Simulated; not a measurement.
# Equation of state of tantalum, fcc

Level of theory: DFT, RPBE, plane waves (420 eV) with PAW, scalar-relativistic. (PAW data from PBE, frozen cores regenerated.)

The cell is scaled uniformly from the relaxed one, with fractional coordinates and shape fixed. Energies are extrapolated to zero smearing, pressures are those at the given smearing. Magnetic state: spin not included.

```json
{"V (Å³/atom)": "16.858", "E − E₀ (meV/atom)": "191.5", "P (GPa)": "29.69"}
{"V (Å³/atom)": "17.625", "E − E₀ (meV/atom)": "79.3", "P (GPa)": "17.93"}
{"V (Å³/atom)": "18.391", "E − E₀ (meV/atom)": "18.4", "P (GPa)": "8.19"}
{"V (Å³/atom)": "19.157", "E − E₀ (meV/atom)": "0.0", "P (GPa)": "0.13"}
{"V (Å³/atom)": "19.923", "E − E₀ (meV/atom)": "16.7", "P (GPa)": "-6.54"}
{"V (Å³/atom)": "20.690", "E − E₀ (meV/atom)": "62.4", "P (GPa)": "-12.07"}
{"V (Å³/atom)": "21.456", "E − E₀ (meV/atom)": "132.1", "P (GPa)": "-16.63"}
```

Q: Fit a third-order Birch-Murnaghan equation.

A: V₀ = 19.15 Å³/atom, B₀ = 183 GPa, B₀′ = 3.7.

Cost: 7 timed runs behind this (RPBE equation of state) took 0.73 to 1.1 s of wall time each (median 0.89 s), on 2 threads (processor not recorded). The program was a development build.
